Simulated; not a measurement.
# CaS: the cell at several levels of theory

An exercise on one series of results from a longer session: the logs are not shown, and one member is left open.

The runs shown are made with an electronic-structure code. PAW datasets, plane waves, zero pressure. Simulation only: spin-unpolarised, and no claim that this is the phase found in nature.

**Starting point**

The symmetry is Pm-3m (No. 221, cubic); conventional cell a = 3.481 Å, 21.09 Å³ an atom. Ca has 8 S at 3.01 Å; S has 8 Ca at 3.01 Å.

Coordinates:

```
Ca S
1.0
     3.48098    0.00000    0.00000
     0.00000    3.48098    0.00000
     0.00000    0.00000    3.48098
Ca S
1 1
Cartesian
  0.0000 0.0000 0.0000
  1.7405 1.7405 1.7405
```

Set-up of the first run:

input.yaml reads:

```yaml
crystal:
  lattice:
    - [3.4809764088, 0.0, 0.0]
    - [0.0, 3.4809764088, 0.0]
    - [0.0, 0.0, 3.4809764088]
  atoms:
    - { symbol: Ca, position: [0.0, 0.0, 0.0] }
    - { symbol: S, position: [0.5, 0.5, 0.5] }
kpoints:
  mp_grid: { grid: [6, 6, 6] }
hamiltonian:
  xc: pbe
scf:
  occupations: { method: fermi_dirac, width: 0.02 }
relax:
  f_tol: 0.005
  cell: {}
```

Started as:

```console
> dft run input.yaml --threads 2 --pin off --max-ram 2211MiB --backend cpu --events-out ev --progress --plain --runs-dir out
```

Among the steps run: Relaxation with PBE; r2SCAN: cell and atoms; Relaxation with PBEsol; LDA: cell and atoms; HSE06: cell and atoms.

One of the session's tables, all rows but one given; the rest of the session is left out.

It belongs to the step «The cells side by side». 

| level | a (Å) | volume (Å³/atom) |
| --- | --- | --- |
| PBE | ? | ? |
| r2SCAN | 3.477 | 21.015 |
| PBEsol | 3.438 | 20.326 |
| LDA | 3.396 | 19.574 |
| HSE06 | 3.482 | 21.113 |

**Question.** Estimate the row for PBE.

The run gave: a (Å): 3.489; volume (Å³/atom): 21.237. In the column «a (Å)» it is the highest.

In words: From the start to the first minimum the volume moved by +0.7 %. The volume runs from LDA (least) to PBE (most), a spread of 8.5 %, or 2.8 % in length if all axes shared it alike. The meshes differ: PBE 6×6×6, r2SCAN 6×6×6, PBEsol 6×6×6, LDA 6×6×6, HSE06 4×4×4.

Wall time of the runs with 2 atoms in the input: PBE relaxation, 1.5 s; PBEsol relaxation, 1.8 s; LDA relaxation, 2.1 s; r2SCAN relaxation, 4.8 s; HSE06 relaxation, 19 s. They ran on 2 threads of AMD EPYC 7R43 (Zen 3). This isn't a like-for-like benchmark. The hosts were shared with other jobs. The program was a development build.
